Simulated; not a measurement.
An input:

```yaml
crystal:
  lattice:
    - [3.0376120797, 0.0, 0.0]
    - [0.0, 3.0376120797, 0.0]
    - [0.0, 0.0, 3.0391993168]
  atoms:
    - { symbol: Cr, position: [0.0, 0.0, 0.0], spin: 2.515 }
    - { symbol: Cr, position: [0.5, 0.5, 0.5], spin: -2.515 }
hamiltonian:
  xc: r2scan
  pseudopotentials:
    kind: paw
    paw:
      Cr: "pseudopotentials/Cr.paw"
basis:
  ecutwfc: 500
  fft_grid_basis: typed
kpoints:
  mp_grid: { grid: [12, 12, 12], shift: [0, 0, 0] }
magnetization:
  spin_polarized: true
scf:
  occupations: { method: fermi_dirac, width: 0.05 }
  lower_state_search: "off"
output:
  stress: true
```

and its output:

```
Engine: dft, x86_64-unknown-linux-gnu
Pseudopotentials: kind: paw
Pseudopotential: Cr, paw, valence charge 14, recommended cutoff 500 eV (meta_gga) 
Functional definition: r2SCAN
  parameter k0 = 0.174
  parameter k1 = 0.065
  parameter a1 = 4.9479
  exchange = r2scan_x(k0 = k0, k1 = k1, a1 = a1)
  correlation = r2scan_c
Crystal: 2 atoms, lattice volume = 28.043 Å³
Basis set: ecut = 500 eV, 739 PW (Γ), exchange–correlation on 96×96×96 points (64 copies of the dense FFT grid, shifted against one another)
Bands: 21, of which v1, the nominal top of the filled ones, is band 14 counted from 1 (13 counted from 0)
Symmetry: 16 space group operations
Space group: P4/mmm (ITA 123), of the structure as read, at distance tolerance 3.0e-5 Å
Magnetic group: BNS 123.350 (UNI 1010), of the structure as read, at distance tolerance 3.0e-5 Å
k-points: 196 of 1728
Non-local potential: Cr, projectors of the file, l = 0: 3, l = 1: 2, l = 2: 3, l = 3: 1
PAW form: soft (Blöchl's): semilocal exchange-correlation on the pseudo side does not see the compensation charge
PAW frozen core: Cr, regenerated for the run's functional (the file was generated under x = pbe(κ = 0.804, μ = 0.2195149727645171), c = pbe(β = 0.06672455060314922))
PAW one-centre angular grid: Cr, 590 points (default); XC on 160 Gauss nodes
Initial density: superposition of atomic densities (chi_scale 0.1, normalization cell)
Starting moments: Σ|m| = 5.03 μB on 2 of 2 sites
Starting magnetic order: antiferromagnet; a translation exchanges its spin sublattices: spin-degenerate at every k-point
Initial wavefunctions: pseudopotential atomic-orbital guess
Functional: x = r2scan, c = r2scan; τ floored in thin density (d = 2e-4 eV/Å³)
SCF iter   1: F=-6759.557373 eV  HF=-6767.086321 eV  |F-HF|=7.53e0  |Δ(HF+E_count)|=         —  Δρ=1.25e-1 (↑1.25e-1 ↓1.25e-1)  dr2=1.07e1  dr2_τ=7.96e-2  dr2_m=1.24e0  M=0.000 μB ∫|m|=3.966 μB  β_m=0.30  ethr=3.10e-3  ⟨swp⟩=3.7  Hψ=15216  notcnv=0  defer=3
SCF iter   2: F=-6765.191808 eV  HF=-6764.756357 eV  |F-HF|=4.35e-1  |Δ(HF+E_count)|=    2.33e0  Δρ=2.60e-2 (↑2.60e-2 ↓2.60e-2)  dr2=2.24e-1  dr2_τ=1.88e-2  dr2_m=7.39e-2  M=0.000 μB ∫|m|=4.943 μB  β_m=1.00  ethr=3.10e-3  ⟨swp⟩=2.9  Hψ=10711  notcnv=0  defer=225  κ⁻¹=1.0e0(r=1)
SCF iter   3: F=-6765.307431 eV  HF=-6765.144506 eV  |F-HF|=1.63e-1  |Δ(HF+E_count)|=   3.88e-1  Δρ=1.95e-2 (↑1.95e-2 ↓1.95e-2)  dr2=7.56e-2  dr2_τ=4.12e-3  dr2_m=5.23e-2  M=0.000 μB ∫|m|=5.360 μB  β_m=1.00  ethr=8.01e-4  ⟨swp⟩=2.8  Hψ=9539  notcnv=0  defer=167  κ⁻¹=1.4e-3(r=2)
SCF iter   4: F=-6765.345890 eV  HF=-6765.197708 eV  |F-HF|=1.48e-1  |Δ(HF+E_count)|=   5.32e-2  Δρ=9.15e-3 (↑9.15e-3 ↓9.15e-3)  dr2=6.53e-3  dr2_τ=7.51e-4  dr2_m=1.97e-2  M=0.000 μB ∫|m|=5.603 μB  β_m=1.00  ethr=2.70e-4  ⟨swp⟩=2.1  Hψ=8587  notcnv=0  defer=167  κ⁻¹=2.1e-6(r=3)
SCF iter   5: F=-6765.356173 eV  HF=-6765.251326 eV  |F-HF|=1.05e-1  |Δ(HF+E_count)|=   5.36e-2  Δρ=7.13e-3 (↑7.13e-3 ↓7.13e-3)  dr2=1.66e-2  dr2_τ=3.96e-4  dr2_m=8.94e-3  M=0.000 μB ∫|m|=5.744 μB  β_m=0.30  ethr=2.33e-5  ⟨swp⟩=2.0  Hψ=7344  notcnv=0  defer=167
Mixer restart at iter 5: flushing history
spin-set hold released at iteration 5 (site moments contracting): the magnetisation degrees of freedom join the quasi-Newton model from the next iteration; the mixer history was flushed
SCF iter   6: F=-6765.366063 eV  HF=-6765.307813 eV  |F-HF|=5.83e-2  |Δ(HF+E_count)|=   5.65e-2  Δρ=4.67e-3 (↑4.67e-3 ↓4.67e-3)  dr2=1.19e-3  dr2_τ=1.35e-4  dr2_m=5.28e-3  M=0.000 μB ∫|m|=5.764 μB  β_m=0.30  ethr=2.33e-5  ⟨swp⟩=2.0  Hψ=8714  notcnv=0  defer=167  κ⁻¹=1.0e0(r=1)
SCF iter   7: F=-6765.371125 eV  HF=-6765.349369 eV  |F-HF|=2.18e-2  |Δ(HF+E_count)|=   4.16e-2  Δρ=4.97e-3 (↑4.97e-3 ↓4.97e-3)  dr2=6.17e-4  dr2_τ=1.34e-4  dr2_m=6.18e-3  M=0.000 μB ∫|m|=5.822 μB  β_m=0.30  ethr=4.24e-6  ⟨swp⟩=2.0  Hψ=8848  notcnv=0  defer=172  κ⁻¹=1.6e-2(r=2)
SCF iter   8: F=-6765.361628 eV  HF=-6765.279919 eV  |F-HF|=8.17e-2  |Δ(HF+E_count)|=   6.94e-2  Δρ=5.36e-3 (↑5.36e-3 ↓5.36e-3)  dr2=1.96e-3  dr2_τ=1.52e-4  dr2_m=6.87e-3  M=0.000 μB ∫|m|=5.719 μB  β_m=0.30  ethr=2.21e-6  ⟨swp⟩=2.1  Hψ=8773  notcnv=0  defer=179  κ⁻¹=4.0e-3(r=3)
SCF iter   9: F=-6765.377806 eV  HF=-6765.374952 eV  |F-HF|=2.85e-3  |Δ(HF+E_count)|=   9.50e-2  Δρ=4.14e-4 (↑4.14e-4 ↓4.14e-4)  dr2=1.27e-5  dr2_τ=3.58e-6  dr2_m=3.00e-5  M=0.000 μB ∫|m|=6.048 μB  β_m=0.30  ethr=2.21e-6  ⟨swp⟩=3.1  Hψ=10116  notcnv=0  defer=181  κ⁻¹=8.1e-4(r=4)
SCF iter  10: F=-6765.377986 eV  HF=-6765.377593 eV  |F-HF|=3.93e-4  |Δ(HF+E_count)|=   2.64e-3  Δρ=2.81e-4 (↑2.81e-4 ↓2.81e-4)  dr2=4.03e-6  dr2_τ=1.61e-6  dr2_m=1.54e-5  M=0.000 μB ∫|m|=6.029 μB  β_m=0.30  ethr=4.53e-8  ⟨swp⟩=2.0  Hψ=7669  notcnv=0  defer=181  κ⁻¹=2.0e-4(r=5)
SCF iter  11: F=-6765.378018 eV  HF=-6765.378005 eV  |F-HF|=1.30e-5  |Δ(HF+E_count)|=   4.12e-4  Δρ=1.59e-4 (↑1.59e-4 ↓1.59e-4)  dr2=1.10e-6  dr2_τ=6.01e-7  dr2_m=5.70e-6  M=0.000 μB ∫|m|=6.028 μB  β_m=0.30  ethr=1.44e-8  ⟨swp⟩=2.0  Hψ=6683  notcnv=0  defer=181  κ⁻¹=9.8e-5(r=6)
SCF iter  12: F=-6765.378021 eV  HF=-6765.378004 eV  |F-HF|=1.70e-5  |Δ(HF+E_count)|=   1.44e-6  Δρ=3.75e-5 (↑3.75e-5 ↓3.75e-5)  dr2=2.32e-7  dr2_τ=1.98e-8  dr2_m=2.52e-7  M=0.000 μB ∫|m|=6.025 μB  β_m=0.30  ethr=3.94e-9  ⟨swp⟩=2.0  Hψ=6696  notcnv=0  defer=181  κ⁻¹=4.5e-6(r=7)
SCF iter  13: F=-6765.378022 eV  HF=-6765.378021 eV  |F-HF|=8.35e-7  |Δ(HF+E_count)|=   1.72e-5  Δρ=4.97e-5 (↑4.97e-5 ↓4.97e-5)  dr2=1.89e-8  dr2_τ=2.11e-8  dr2_m=6.21e-7  M=0.000 μB ∫|m|=6.026 μB  β_m=0.30  ethr=3.57e-10  ⟨swp⟩=4.0  Hψ=11524  notcnv=0  κ⁻¹=1.1e-6(r=8)
SCF iter  14: F=-6765.378022 eV  HF=-6765.378021 eV  |F-HF|=6.44e-7  |Δ(HF+E_count)|=   5.91e-7  Δρ=1.28e-5 (↑1.28e-5 ↓1.28e-5)  dr2=5.46e-9  dr2_τ=9.73e-10  dr2_m=3.92e-8  M=0.000 μB ∫|m|=6.029 μB  β_m=0.30  ethr=6.75e-11  ⟨swp⟩=4.1  Hψ=11594  notcnv=0  κ⁻¹=6.7e-8(r=8)
SCF iter  15: F=-6765.378022 eV  HF=-6765.378022 eV  |F-HF|=1.40e-7  |Δ(HF+E_count)|=   5.85e-7  Δρ=3.64e-6 (↑3.64e-6 ↓3.64e-6)  dr2=1.33e-9  dr2_τ=8.57e-11  dr2_m=2.48e-9  M=0.000 μB ∫|m|=6.028 μB  ethr=1.95e-11  ⟨swp⟩=3.7  Hψ=10588  notcnv=0
SCF 1 converged in 15 iterations: F = -6765.378022 eV  dr2 = 1.33e-9
this state was not tested for a lower state beside it, because the mixer in use, unlike msr1, does not test its closes by its own steps (another_mixer; see scf.mixing.algorithm and scf.lower_state_search)
SCF converged after 15 iterations
Magnetization: 0.0000 μB (14.0000 up, 14.0000 down)
Absolute magnetization: 6.0283 μB (∫|ρ↑−ρ↓|, with the PAW one-centre terms)
Spin contamination: 2.4348 ħ² per cell (⟨S²⟩ above its minimum at these occupations)
Per-site moments (μB) at R_I (Å): [(2.7982480432367165, 1.0853318452098257), (-2.7982480432367165, 1.0853318452098257)]
Free energy (F): -6765.378022 eV
Harris-Foulkes:  -6765.378022 eV  (|F-HF|=1.40e-7)
Internal energy: -6765.375692 eV  (E = F + TS)
E sigma→0 (E₀):  -6765.376857 eV
Entropy (-TS):   -0.002331 eV (-1.165 meV/atom)
Fermi energy:    15.849086 eV
--- Per-component energies (eV) ---
  E_band       = -418.730713
  E_kinetic    = 681.514111
  E_local      = -2700.684724  (includes V_loc(G=0)·N_el)
  E_nonlocal   = 162.818457
  E_hartree    = 1154.593467
  E_xc         = -273.154517
  E_vxc        = -397.425287  (∫ρ·V_xc dr)
  E_paw        = -2409.193190  (= ΣΔE_a)
  E_vpaw       = -499.482169  (= ΣTr[D̂ρ^β])
  E_aug_tail   = 0.000392  (compensation charges beyond the density's cutoff)
  E_vtau       = 25.339010  (kinetic-family band-sum trace: ∫τ·v_τ [+ j·A + Jᵃ·Aᵃ] dr)
  E_ewald      = -3380.725034
  E_core_change = -0.544655  (= ΣΔE_core)
  E_smearing   = -0.002331  (= −TS)
  E_closure    = -0.000000  (closes the sum)
  Σ components = -6765.378022   (vs F -6765.378022, Δ=0.00e0)
--- Stress (GPa, compression-positive) ---
       -7.096569       0.000000       0.000000
        0.000000      -7.096569       0.000000
        0.000000       0.000000      -7.213410
  P = ⅓ Tr σ = -7.1355 GPa (-71.355 kbar)
```

Launched by

```sh
dft run input.yaml --threads 1 --pin off --max-ram 3584MiB --backend cpu --events-out ev --progress --plain --runs-dir out
```

On 1 thread of Intel(R) Xeon(R) Platinum 8259CL CPU @ 2.50GHz (Skylake/Cascade Lake) (shared host) this took about 31 s of wall time and 30 s of CPU time.
